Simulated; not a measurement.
## What a trial cell of CaP3 relaxes into

Level of theory: DFT PBE, scalar-relativistic, plane waves, PAW. Cutoff 420 eV, Γ-centred k mesh, Gaussian smearing, no spin polarisation in the final step.

The start puts CaP3 on the Ni3Sn (D0_19) structure type (P6_3/mmc, No. 194), with Ca in place of Sn, P in place of Ni, at a guessed volume.

```xyz
8
Lattice="6.1750 0.0000 0.0000 -3.0875 5.3477 0.0000 0.0000 0.0000 4.9564" Properties=species:S:1:pos:R:3 pbc="T T T"
Ca    0.0000    3.5651    1.2391
Ca    3.0875    1.7826    3.7173
P     3.0875    3.5616    1.2391
P    -1.5407    4.4546    3.7173
P     1.5468    0.8931    1.2391
P     0.0000    1.7861    3.7173
P     4.6281    0.8931    1.2391
P     1.5407    4.4546    3.7173
```

Steps on the 3×3×4 mesh (8 atoms). 11 of 11 steps are shown, and the free energy counts from the last. Trial steps that were taken back and renewals of the plane-wave basis can be among the rows.

| step | ΔF (meV/atom) | V (Å³/atom) | P (GPa) | largest force component (eV/Å) |
| --- | --- | --- | --- | --- |
| 1 | 239.8 | 20.46 | -6.73 | 0.418 |
| 2 | 129.3 | 18.34 | -2.09 | 0.757 |
| 3 | 48.8 | 16.78 | 6.72 | 0.046 |
| 4 | 22.7 | 17.83 | 1.48 | 0.315 |
| 5 | 23.7 | 18.80 | 1.28 | 0.677 |
| 6 | 13.9 | 18.38 | 0.17 | 0.134 |
| 7 | 6.7 | 18.62 | 0.05 | 0.001 |
| 8 | 0.7 | 18.82 | -0.12 | 0.073 |
| 9 | 1.5 | 18.82 | -0.01 | 0.044 |
| 10 | -0.1 | 18.78 | -0.10 | 0.000 |
| 11 | 0.0 | 18.78 | -0.11 | 0.000 |

Steps on the 6×6×8 mesh (8 atoms). 11 of 22 steps are shown, and the free energy counts from the last.

```
step  ΔF (meV/atom) V (Å³/atom) P (GPa) largest force component (eV/Å)
   1          111.5        18.78     0.32                           0.062
   3           67.7        18.39     1.97                           0.004
   5           54.6        19.44    -0.16                           0.389
   7           45.0        20.14     0.04                           0.006
  11           44.6        20.42    -0.16                           0.098
  12           40.4        20.77    -0.38                           0.384
  14           27.0        21.85     0.24                           0.345
  16           23.9        21.61    -0.10                           0.017
  18            4.5        21.57     0.92                           0.007
  20            0.1        22.27    -0.04                           0.002
  22            0.0        22.26     0.00                           0.001
```

A final relaxation ran on a 12×12×6 mesh. The relaxed crystal, P6_3/mmc (No. 194):

```cif
data_structure
_symmetry_space_group_name_H-M 'P6_3/mmc'
_symmetry_Int_Tables_number 194
_cell_length_a 5.7077
_cell_length_b 5.7077
_cell_length_c 6.3129
_cell_angle_alpha 90.000
_cell_angle_beta 90.000
_cell_angle_gamma 120.000
_cell_volume 178.10
loop_
_atom_site_label
_atom_site_type_symbol
_atom_site_symmetry_multiplicity
_atom_site_Wyckoff_symbol
_atom_site_fract_x
_atom_site_fract_y
_atom_site_fract_z
_atom_site_occupancy
Ca1 Ca 2 c 0.33333 0.66667 0.25000 1
P1 P 6 h 0.87138 0.74276 0.25000 1
```

```json
{
 "Volume per atom": "22.26 Å³",
 "Density": "2.48 g/cm³",
 "Energy over the elements": "-0.20 eV/atom",
 "Gap on the 12×12×6 mesh": "0 eV (a metal)"
}
```

The zero of energy is the elements' standard structures at the same level; no fitted shifts are applied.

The final run used a 12×12×6 mesh on its 8-atom cell and 0.10 eV smearing. For metals, differences of a few meV/atom aren't resolved.

Symmetry constrained the relaxation, so the result can be a saddle point.

Cost: 4 runs of about 8.6 core-minutes in all, on Arm Neoverse V1 (shared hosts).